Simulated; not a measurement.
Below is a relaxed structure of Ta₃AlN₄. The cell was found from a structure generator's guess, not taken from experiment.

All numbers below come from DFT PBE, scalar-relativistic, plane waves, PAW. Cutoff 420 eV, Γ-centred mesh, Gaussian smearing, no spin polarisation.

```
Ta Al N
1.0
     4.38045    0.00000    0.00000
     0.00000    4.38045    0.00000
     0.00000    0.00000    4.38045
Ta Al N
3 1 4
Direct
  0.00000 0.00000 0.50000
  0.50000 0.00000 0.00000
  0.00000 0.50000 0.00000
  0.50000 0.50000 0.50000
  0.50000 0.50000 0.00000
  0.00000 0.50000 0.50000
  0.50000 0.00000 0.50000
  0.00000 0.00000 0.00000
```

The zero of energy is the elements' standard structures at the same level (N₂ as a molecule); no fitted shifts are applied.

Q: Find its symmetry and describe it.

A: Pm-3m (No. 221), with Ta and Al ordered on rock salt sites. Conventional cell: a = 4.380 Å. Ta is surrounded by 6 N at 2.19 Å, 4 Al at 3.10 Å and 8 Ta at 3.10 Å; Al has 6 N at 2.19 Å and 12 Ta at 3.10 Å; N on a site of symmetry 4/mmm has 2 Al at 2.19 Å and 4 Ta at 2.19 Å; around N on a site of symmetry m-3m lie 6 Ta at 2.19 Å.

Q: What is its formation energy per atom?

A: −0.73 eV/atom.

Q: Is it a metal?

A: Yes, bands cross the Fermi level on the 8×8×8 mesh.

The last run used an 8×8×8 mesh for its 8-atom cell and Gaussian smearing of 0.10 eV. These runs have no spin–orbit coupling, which can matter for Ta. A structure relaxed within its symmetry needn't be a true minimum. Another cell of Ta3AlN4 relaxed alike, in P-6m2, lies 249 meV/atom lower, so this cell isn't the stable form at this level.

Wall times with 8 atoms in the input, where recorded: PBE single point (3 runs), 3 to 11 s each; PBE cell relaxation (3 runs), 21 to 86 s each. They ran on one thread of Arm Neoverse V1. Launch command: `dft run input.yaml --threads 1 --pin off --max-ram 2560MiB --backend cpu --events-out ev --progress --plain --runs-dir out`. The times give a sense of scale, and aren't a controlled comparison. The hosts were shared, so the times are rough. The program was a development build.
